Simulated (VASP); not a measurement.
# Sn (Fd-3m) in VASP: further runs, part 2 of 2

VASP 6.6.1.

**3. Relaxation of cell and atoms, PBEsol**

This run uses another cell than the first one, of 34.92 Å³/atom, 1.033 times its volume.

Input file INCAR:

```
SYSTEM = Sn
PREC = Accurate
ENCUT = 600
EDIFF = 1E-7
ISMEAR = 0
SIGMA = 0.03
LREAL = .False.
LASPH = .True.
NELM = 80
ALGO = Normal
ISIF = 3
LWAVE = .False.
LCHARG = .False.
GGA = PS
IBRION = 2
NSW = 90
EDIFFG = -0.005
```

Input file KPOINTS:

```
regular mesh
0
Gamma
  10 10 10
  0 0 0
```

Input file POSCAR:

```
Sn                                      
1.0
   -0.0000000000      3.2685833787      3.2685833787
    3.2685833787      0.0000000000      3.2685833787
    3.2685833787      3.2685833787      0.0000000000
  Sn            
     2
Direct
     0.0000000000000000    0.0000000000000000    0.0000000000000000
     0.2500000000000000    0.2500000000000000    0.2500000000000000
```

Potentials or basis: VASP PAW PBE potentials, release 64 (Sn_d).

Run with:

```bash
> cat potpaw_PBE.64/Sn_d/POTCAR > POTCAR
> mpirun -np 1 vasp_std > vasp.out
```

OUTCAR:

```text
SYSTEM = Sn
   PREC = Accurate
   ENCUT = 600
   EDIFF = 1E-7
   ISMEAR = 0
   LREAL = .False.
   LASPH = .True.
   NELM = 80
   ISIF = 3
   GGA = PS
   IBRION = 2
   NSW = 90
   EDIFFG = -0.005

 ion  position               nearest neighbor table
   1  0.000  0.000  0.000-   2 2.83   2 2.83   2 2.83   2 2.83
   2  0.250  0.250  0.250-   1 2.83   1 2.83   1 2.83   1 2.83

  LATTYP: Found a face centered cubic cell.
 ALAT       =     6.5371667574

  Lattice vectors:

 A1 = (   0.0000000000,   3.2685833787,   3.2685833787)
 A2 = (   3.2685833787,   0.0000000000,   3.2685833787)
 A3 = (   3.2685833787,   3.2685833787,   0.0000000000)

Analysis of symmetry for initial positions (statically):
=====================================================================
 Subroutine PRICEL returns:
 Original cell was already a primitive cell.

 Routine SETGRP: Setting up the symmetry group for a
 face centered cubic supercell.

 Subroutine GETGRP returns: Found 48 space group operations
 (whereof 24 operations were pure point group operations)
 out of a pool of 48 trial point group operations.

The static configuration has the point symmetry T_d .
 The point group associated with its full space group is O_h .

Analysis of symmetry for dynamics (positions and initial velocities):
=====================================================================
 Subroutine PRICEL returns:
 Original cell was already a primitive cell.

 Routine SETGRP: Setting up the symmetry group for a
 face centered cubic supercell.

 Subroutine GETGRP returns: Found 48 space group operations
 (whereof 24 operations were pure point group operations)
 out of a pool of 48 trial point group operations.

The dynamic configuration has the point symmetry T_d .
 The point group associated with its full space group is O_h .

[... 115 lines left out ...]
   IALGO  =     38    algorithm
   IMIX   =      4    mixing-type and parameters
     AMIX     =   0.40;   BMIX     =  1.00
     AMIX_MAG =   1.60;   BMIX_MAG =  1.00
  volume/ion in A,a.u.               =      34.92       235.65
  Fermi-wavevector in a.u.,A,eV,Ry     =   1.207141  2.281165 19.826260  1.457189
  Thomas-Fermi vector in A             =   2.342787
   LORBIT       =      0    0 simple, 1 ext, 2 COOP (PROOUT), +10 PAW based schemes
   GGA     = PS    functional components
   LHFCALC =     F    Hartree Fock is set to
   AEXX    =    0.0000 exact exchange contribution
   IVDW    =     0    specifies the selected vdW correction
   LEPSILON=     F    determine dielectric tensor
   LRPA    =     F    only Hartree local field effects (RPA)
 conjugate gradient relaxation of ions
 non-spin polarized calculation
 Gauss-broadening in eV      SIGMA  =   0.03
  energy-cutoff  :      600.00
  volume of cell :       69.84
 maximum number of plane-waves:      2346
 NGX is ok and might be reduce to    40
   NGX = 19   NGY = 19   NGZ = 19

 number of electron      28.0000003 magnetization

 Free energy of the ion-electron system (eV)
  ---------------------------------------------------
  ext. energy  EPLUGINS =         0.00000000
  ---------------------------------------------------
  free energy    TOTEN  =        -8.46331919 eV

  energy without entropy =       -8.46310833  energy(sigma->0) =       -8.46321376

 E-fermi :   5.1833     XC(G=0):  -8.9696

 val. band max:        5.1575819629   @ k =   0.1000   0.0000   0.0000
 cond. band min:       5.2190586630   @ k =   0.4000   0.0000   0.0000
 fundamental gap:      0.0614767001
 Fermi energy:         5.1833201495

 k-point     1 :       0.0000    0.0000    0.0000
  band No.  band energies     occupation
      1     -16.2969      2.00000
      2     -16.2969      2.00000
      3     -16.2969      2.00000
      4     -16.2394      2.00000
      5     -16.2394      2.00000
      6     -15.9453      2.00000
[... 481 lines left out ...]
      5     -16.1236      2.00000
      6     -16.0976      2.00000
[... 10 lines left out ...]
     17      10.6080      0.00000
     18      11.1022      0.00000

 [... further k-points ...]

------------------------ aborting loop because EDIFF is reached ----------------------------------------

  FORCE on cell =-STRESS in cart. coord.  units (eV):
  Direction    XX          YY          ZZ          XY          YZ          ZX
  --------------------------------------------------------------------------------------
  -------------------------------------------------------------------------------------
  Total        0.0021704      0.0021704      0.0021704      0.0000000      0.0000000      0.0000000
  in kB        0.0497892      0.0497892      0.0497892      0.0000000      0.0000000      0.0000000
  external PRESSURE =       0.0497892 kB  Pullay stress =       0.0000000 kB

 VOLUME and BASIS-vectors are now :
 -----------------------------------------------------------------------------
  energy-cutoff  :      600.00
  volume of cell :       69.84
      direct lattice vectors                 reciprocal lattice vectors
     0.000000000  3.268583379  3.268583379    -0.152971469  0.152971469  0.152971469
     3.268583379  0.000000000  3.268583379     0.152971469 -0.152971469  0.152971469
     3.268583379  3.268583379  0.000000000     0.152971469  0.152971469 -0.152971469

 POSITION                                       TOTAL-FORCE (eV/Angst)
 -----------------------------------------------------------------------------------
      0.00000      0.00000      0.00000         0.000000      0.000000      0.000000
      1.63429      1.63429      1.63429        -0.000000     -0.000000     -0.000000
 -----------------------------------------------------------------------------------
    total drift:                               -0.000000     -0.000000      0.000000

  FREE ENERGIE OF THE ION-ELECTRON SYSTEM (eV)
  ---------------------------------------------------
  free  energy   TOTEN  =        -8.4633191880 eV

  energy  without entropy=       -8.4631083318  energy(sigma->0) =       -8.46321376

 reached required accuracy - stopping structural energy minimisation
```

OSZICAR:

```text
N       E                     dE             d eps       ncg     rms          rms(c)
DAV:   1     0.214600863339E+03    0.21460E+03   -0.16120E+04  1694   0.238E+03
DAV:   2     0.121070845596E+02   -0.20249E+03   -0.20031E+03  1700   0.470E+02
DAV:   3    -0.789784985411E+01   -0.20005E+02   -0.19840E+02  1912   0.151E+02
DAV:   4    -0.853722121585E+01   -0.63937E+00   -0.63784E+00  1912   0.294E+01
DAV:   5    -0.856297266795E+01   -0.25751E-01   -0.25750E-01  2254   0.548E+00    0.318E+00
DAV:   6    -0.849485403937E+01    0.68119E-01   -0.46672E-02  2106   0.316E+00    0.180E+00
DAV:   7    -0.846214146752E+01    0.32713E-01   -0.58910E-02  1862   0.291E+00    0.164E-01
DAV:   8    -0.846302909739E+01   -0.88763E-03   -0.66205E-03  1796   0.110E+00    0.543E-02
DAV:   9    -0.846331099402E+01   -0.28190E-03   -0.37261E-04  2116   0.139E-01    0.124E-02
DAV:  10    -0.846331722431E+01   -0.62303E-05   -0.22505E-05  2092   0.548E-02    0.524E-03
DAV:  11    -0.846331912974E+01   -0.19054E-05   -0.36207E-06  1744   0.128E-02    0.121E-03
DAV:  12    -0.846331918800E+01   -0.58265E-07   -0.94854E-08  1500   0.342E-03
   1 F= -.84633192E+01 E0= -.84632138E+01  d E =-.846332E+01
```

CONTCAR:

```text
Sn
   1.00000000000000
     0.0000000000000000    3.2685833786999998    3.2685833786999998
     3.2685833786999998    0.0000000000000000    3.2685833786999998
     3.2685833786999998    3.2685833786999998    0.0000000000000000
  Sn
     2
Direct
     0.0000000000000000    0.0000000000000000    0.0000000000000000
     0.2500000000000000    0.2500000000000000    0.2500000000000000

  0.00000000E+00  0.00000000E+00  0.00000000E+00
  0.00000000E+00  0.00000000E+00  0.00000000E+00
```

Run time: 42 s. Hardware: 1 thread of AMD EPYC 9R45 (Zen 5), shared host; peak memory 0.23 GiB.

Results:

| Item | Value |
| --- | --- |
| Free energy | -8.4633 eV |
| Pressure after relaxing | 0.0 GPa |
| Band gap on the k mesh | none (metal or under the smearing width) |

Final structure:
```
Sn
1.0
     0.00000    3.26858    3.26858
     3.26858    0.00000    3.26858
     3.26858    3.26858    0.00000
Sn
2
Direct
  0.00000 0.00000 0.00000
  0.25000 0.25000 0.25000
```

Levels at points of the mesh, in eV from the Fermi level:
```
           k point  band 10  band 11  band 12  band 13  band 14  band 15  band 16  band 17  band 18
(0.00, 0.00, 0.00)   -21.12   -10.41    -0.77     0.16     0.16     0.16     2.22     2.22     2.22
(0.50, 0.00, 0.00)   -21.08    -8.83    -6.16    -1.01    -1.01    -0.03     3.28     3.28     5.62
(0.50, 0.50, 0.00)   -21.06    -7.38    -7.38    -2.32    -2.32     0.86     0.86     7.65     7.65
```

Caveat: the relaxation stopped at its first step, so nothing moved; the PAW data sets were made with another functional, which shifts forces and pressure a little.

**4. Relaxation of cell and atoms, PBEsol**

Input file INCAR:

```
SYSTEM = Sn
  PREC = Accurate
  ENCUT = 600
  EDIFF = 1E-6
  ISMEAR = 0
  SIGMA = 0.03
  LREAL = .False.
  LASPH = .True.
  NELM = 80
  ALGO = Normal
  ISIF = 3
  LWAVE = .False.
  LCHARG = .False.
  GGA = PS
  IBRION = 2
  NSW = 90
  EDIFFG = -0.01
```

Input file KPOINTS:

```
Automatic mesh
0
Gamma
  10 10 10
  0 0 0
```

Input file POSCAR:

```
Sn
1.0
    0.0000000000      3.2333428000      3.2333428000
    3.2333428000      0.0000000000      3.2333428000
    3.2333428000      3.2333428000      0.0000000000
Sn
2
Direct
    0.0000000000      0.0000000000      0.0000000000
    0.2500000000      0.2500000000      0.2500000000
```

Run with:

```bash
> cat potpaw_PBE.64/Sn_d/POTCAR > POTCAR
> mpirun -np 1 vasp_std > vasp.out
```

Wall time 64 s (1 thread of Intel Xeon 6975P-C (Granite Rapids), shared host); peak memory 0.27 GiB.

The run converged. Its results:

* Free energy: -8.4630 eV
* Relaxed volume: 34.92 Å³/atom
* Relaxed cell: a = 4.622 Å, b = 4.622 Å, c = 4.622 Å, α = 60.00°, β = 60.00°, γ = 60.00°
* Space group after relaxing (to 0.05 Å): Fd-3m (No. 227)
* Energy gained by relaxing: 4.9 meV/atom
* Ionic steps: 3
* Pressure after relaxing: 0.0 GPa
* Band gap on the k mesh: none (metal or under the smearing width)

Step by step:
```csv
step,energy change (eV),largest force (eV/Å),pressure (GPa),volume (Å³)
1,0.0000,0.0000,1.47,67.61
2,-0.0086,0.0000,-0.46,70.69
3,-0.0099,0.0000,0.00,69.84
```

Final structure:
```xyz
2
Lattice="0.0000 3.2686 3.2686 3.2686 0.0000 3.2686 3.2686 3.2686 0.0000" Properties=species:S:1:pos:R:3 pbc="T T T"
Sn    0.0000    0.0000    0.0000
Sn    1.6343    1.6343    1.6343
```

Levels at points of the mesh, in eV from the Fermi level:
| k point | band 10 | band 11 | band 12 | band 13 | band 14 | band 15 | band 16 | band 17 | band 18 |
| --- | --- | --- | --- | --- | --- | --- | --- | --- | --- |
| (0.00, 0.00, 0.00) | -21.12 | -10.41 | -0.77 | 0.16 | 0.16 | 0.16 | 2.22 | 2.22 | 2.22 |
| (0.50, 0.00, 0.00) | -21.08 | -8.83 | -6.16 | -1.01 | -1.01 | -0.03 | 3.28 | 3.28 | 5.62 |
| (0.50, 0.50, 0.00) | -21.06 | -7.38 | -7.38 | -2.32 | -2.32 | 0.86 | 0.86 | 7.65 | 7.65 |

Caveat: the PAW data sets were made with another functional, which shifts forces and pressure a little.

**5. Relaxation of cell and atoms, PBEsol**

This run uses another cell than the first one, of 34.92 Å³/atom, 1.033 times its volume.

INCAR: that of step 4 with these lines changed.

```diff
@@ -3,3 +3,3 @@
   ENCUT = 600
-  EDIFF = 1E-6
+  EDIFF = 1E-7
   ISMEAR = 0
@@ -16,2 +16,2 @@
   NSW = 90
-  EDIFFG = -0.01
+  EDIFFG = -0.005
```

KPOINTS is that of step 4.

Input file POSCAR:

```
Sn                                      
1.0
    0.0000000000      3.2685833775      3.2685833775
    3.2685833775     -0.0000000000      3.2685833775
    3.2685833775      3.2685833775      0.0000000000
  Sn            
     2
Direct
     0.0000000000000000    0.0000000000000000    0.0000000000000000
     0.2500000000000000    0.2500000000000000    0.2500000000000000
```

Run with:

```bash
> cat potpaw_PBE.64/Sn_d/POTCAR > POTCAR
> mpirun -np 1 vasp_std > vasp.out
```

It took 28 s on 1 thread of Intel Xeon 6975P-C (Granite Rapids), shared host; peak memory 0.26 GiB.

Results (log left out):

```yaml
Free_energy: -8.4633 eV
Pressure_after_relaxing: 0.0 GPa
Band_gap_on_the_k_mesh: none (metal or under the smearing width)
```

Final structure:
```
Sn
1.0
     0.00000    3.26858    3.26858
     3.26858    0.00000    3.26858
     3.26858    3.26858    0.00000
Sn
2
Direct
  0.00000 0.00000 0.00000
  0.25000 0.25000 0.25000
```

Levels at points of the mesh, in eV from the Fermi level:
```
           k point  band 11  band 12  band 13  band 14  band 15  band 16  band 17  band 18
(0.00, 0.00, 0.00)   -10.41    -0.77     0.16     0.16     0.16     2.22     2.22     2.22
(0.50, 0.00, 0.00)    -8.83    -6.16    -1.01    -1.01    -0.03     3.28     3.28     5.62
(0.50, 0.50, 0.00)    -7.38    -7.38    -2.32    -2.32     0.86     0.86     7.65     7.65
```

Caveat: the relaxation stopped at its first step, so nothing moved; the PAW data sets were made with another functional, which shifts forces and pressure a little.

**6. Relaxation of cell and atoms, PBEsol**

Input file INCAR:

```
PREC     = Accurate       # precision mode
ENCUT    = 600            # plane-wave cutoff, eV
EDIFF    = 1E-6           # SCF threshold, eV
ISMEAR   = 0              # smearing method
SIGMA    = 0.03           # smearing width, eV
LREAL    = False          # projectors in reciprocal space
LASPH    = True           # aspherical terms in the spheres
NELM     = 80             # most SCF steps
ALGO     = Normal         # electronic algorithm
ISIF     = 3              # what is computed and relaxed
LWAVE    = False          # write WAVECAR
LCHARG   = False          # write CHGCAR
GGA      = PS             # functional
IBRION   = 2              # ionic algorithm
NSW      = 90             # ionic steps
EDIFFG   = -0.01          # ionic threshold
KPAR     = 2
```

Input file KPOINTS:

```
Automatic mesh
0
Gamma
  10 10 10
```

Input file POSCAR:

```
Sn
1.0
    0.0000000000      3.2333428000      3.2333428000
    3.2333428000      0.0000000000      3.2333428000
    3.2333428000      3.2333428000      0.0000000000
Sn
2
Direct
    0.0000000000      0.0000000000      0.0000000000
    0.2500000000      0.2500000000      0.2500000000
```

Potentials or basis: VASP PAW PBE potentials, release 64 (Sn_d).

Run with:

```bash
> cat potpaw_PBE.64/Sn_d/POTCAR > POTCAR
> mpirun -np 2 vasp_std > vasp.out
```

Wall time 87 s (2 MPI ranks of Intel Xeon Platinum 8259CL at 2.50GHz (Skylake/Cascade Lake), shared host); peak memory 0.26 GiB.

The run converged. Its results:

```
Free energy                            : -8.4630 eV
Relaxed volume                         : 34.92 Å³/atom
Relaxed cell                           : a = 4.622 Å, b = 4.622 Å, c = 4.622 Å, α = 60.00°, β = 60.00°, γ = 60.00°
Space group after relaxing (to 0.05 Å) : Fd-3m (No. 227)
Energy gained by relaxing              : 4.9 meV/atom
Ionic steps                            : 3
Pressure after relaxing                : 0.0 GPa
Band gap on the k mesh                 : none (metal or under the smearing width)
```

Step by step:
```tsv
step	energy change (eV)	largest force (eV/Å)	pressure (GPa)	volume (Å³)
1	0.0000	0.0000	1.47	67.61
2	-0.0086	0.0000	-0.46	70.69
3	-0.0099	0.0000	0.00	69.84
```

Final structure:
```xyz
2
Lattice="0.0000 3.2686 3.2686 3.2686 0.0000 3.2686 3.2686 3.2686 0.0000" Properties=species:S:1:pos:R:3 pbc="T T T"
Sn    0.0000    0.0000    0.0000
Sn    1.6343    1.6343    1.6343
```

Levels at points of the mesh, in eV from the Fermi level:
```csv
k point,band 10,band 11,band 12,band 13,band 14,band 15,band 16,band 17,band 18
"(0.00, 0.00, 0.00)",-21.12,-10.41,-0.77,0.16,0.16,0.16,2.22,2.22,2.22
"(0.50, 0.00, 0.00)",-21.08,-8.83,-6.16,-1.01,-1.01,-0.03,3.28,3.28,5.62
"(0.50, 0.50, 0.00)",-21.06,-7.38,-7.38,-2.32,-2.32,0.86,0.86,7.65,7.65
```

Caveat: the PAW data sets were made with another functional, which shifts forces and pressure a little.
